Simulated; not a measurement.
Trial structure of SmO, not yet relaxed:

```yaml
crystal:
  lattice:
    - [3.20040, 0.00000, 0.00000]
    - [-1.60020, 2.77163, 0.00000]
    - [0.00000, 0.00000, 5.03429]
  atoms:
    - { symbol: Sm, position: [0.00000, 0.00000, 0.50000] }
    - { symbol: O, position: [0.00000, 0.00000, 0.00000] }
```

All numbers below come from DFT PBE, scalar-relativistic, plane waves, PAW, and for the lanthanide a 4f-in-core norm-conserving potential. Settings: cutoff 690 eV, Γ-centred mesh 6×6×4 on the computed 2-atom cell, Gaussian smearing of 0.10 eV; no spin polarisation.

Formation energies are uncorrected and refer to the elements' standard structures at the same level (O₂ as a molecule).

Q: What does a single point on this coarse mesh give?

A: The pressure is -5.2 GPa (the mean over three directions, positive in compression), the largest force is 0.00 eV/Å (symmetry fixes the atoms), and the energy is −0.31 eV/atom against the elements. The shortest distance is 2.52 Å.

Q: How much does it gain on relaxing, and where does it end?

A: Relaxing gains about 1.3 eV/atom (the start's value is from the coarse mesh, so the gain is rough) in 16 ionic steps and ends at −1.59 eV/atom on the finer mesh. The symmetry stays P6/mmm (No. 191). The volume per atom grows by 50.4 %, from 22.3 to 33.6 Å³. The shortest distance goes from 2.52 Å (Sm–O) to 2.14 Å (Sm–O). The ratio c/a of the conventional cell changes by a factor of 0.64. Conventional cell: a = 4.256 Å, c = 4.282 Å. Sm is surrounded by 2 O at 2.14 Å; O has 2 Sm at 2.14 Å.

The last run used an 18×18×14 mesh (in the run's order of axes) for its 2-atom cell and Gaussian smearing of 0.10 eV. An odd number of valence electrons (the lanthanide is held trivalent, its 4f shell in the core) allows no gap without spin; another valence of the lanthanide, a larger cell or a magnetic state could open one. The cell is a metal run without spin; a magnetic state may lie lower. The relaxation can't lower the symmetry of the start. A structure relaxed within its symmetry needn't be a true minimum. Another cell of SmO relaxed alike, in Fm-3m, lies 1.15 eV/atom lower, so this cell isn't the stable form at this level.

The lanthanide is trivalent by construction, without f bands, f moments or other valences. The reference runs of the other elements, and any phases without the lanthanide, used 420 eV, which shifts energies against them by under 10 meV/atom. The lanthanide's reference is the lowest of its hcp, dhcp and fcc cells.

Wall time of the runs with 2 atoms in the input, where recorded: PBE single point, 3.1 s; PBE cell relaxation (3 runs), 51 s to 3.9 min each. They ran on one thread of AMD EPYC (Zen 3). Launch command: `dft run input.yaml --threads 1 --pin off --max-ram 2560MiB --backend cpu --events-out ev --progress --plain --runs-dir out`. Each time covers all that its run computed. The hosts were shared, so the times are rough. The program was a development build.
